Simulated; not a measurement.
# Which arrangement of a defect in rocksalt CaO is lowest?

Calculated with an electronic-structure code (density functional theory, PAW, plane waves); no spin–orbit coupling unless a column names it. Supercell O31Ca31, charge 0, a = 9.535 Å, b = 9.535 Å, c = 9.535 Å, α = 90.00°, β = 90.00°, γ = 90.00°, the single k point (¼, ¼, ¼) without its symmetry partners. All starts hold the same atoms, so total energies compare directly. Each was relaxed with PBEsol in a fixed cell; other functionals are single points on PBEsol atoms.

Starts (places in fractions of the cell):
- start 1: a Ca vacancy and an O vacancy, 2.38 Å apart on the ideal sites at (0.500, 0.500, 0.500; 0.250, 0.500, 0.500)
- start 2: a Ca vacancy and an O vacancy, 7.15 Å apart on the ideal sites at (0.500, 0.500, 0.500; 0.250, 0.000, 0.000)
- start 3: a Ca vacancy and an O vacancy, 4.13 Å apart on the ideal sites at (0.500, 0.500, 0.500; 0.250, 0.250, 0.250)
- start 4: a Ca vacancy and an O vacancy, 5.33 Å apart on the ideal sites at (0.500, 0.500, 0.500; 0.250, 0.000, 0.500)

Q: Which start is likely to end lowest, and by about how much?

A: PBEsol: start 1, by 0.73 eV over the next; r²SCAN: start 1, by 0.80 eV over the next; HSE06: start 1, by 0.78 eV over the next.

| start | PBEsol energy above the lowest (eV) | r²SCAN energy above the lowest (eV) | HSE06 energy above the lowest (eV) | moment (μB; PBEsol, HSE06) | nearest atoms at the end (Å) |
| --- | --- | --- | --- | --- | --- |
| start 1 | 0.00 | 0.00 | 0.00 | 0 (no spin) | O 2.52, O 2.53, O 2.53, O 2.53 |
| start 2 | 1.15 | 1.23 | 1.22 | 0 (no spin) | O 2.53, O 2.54, O 2.55, O 2.55 |
| start 3 | 1.23 | 1.31 | 1.30 | 0 (no spin) | O 2.51, O 2.52, O 2.52, O 2.55 |
| start 4 | 0.73 | 0.80 | 0.78 | 0 (no spin) | O 2.53, O 2.53, O 2.54, O 2.54 |

The functionals agree on the lowest. By HSE06 the Boltzmann weight of the second against the lowest is about 0.0001 at 1000 K, before site counts and vibrations. By HSE06, against the pair started farthest apart (start 2), the nearest (start 1) lies 1.22 eV lower; the far pair isn't yet free of its partner and images.

Nearest atoms count from the first placed atom, else from the first vacant site. Each end is a point of small forces, not tested as a minimum, and a lower structure may exist that no start reached.

Wall time of the runs with 62 atoms in the input: r2SCAN single point (4 runs), 3.2 to 4.2 s each; PBEsol relaxation (4 runs), 3.4 to 4.6 s each; HSE06 single point (4 runs), 12 to 14 s each. They ran on one NVIDIA GB200 GPU, with 8 threads of Arm Neoverse V2. Launch command: `dft run in.yaml --threads 8 --pin off --max-ram 118750MiB --runs-dir r --events-out ev --progress --plain --backend cuda --devices 0, --max-vram 170GiB`. The times give a sense of scale, and aren't a controlled comparison. The hosts were shared, so the times are rough. The program was a development build.
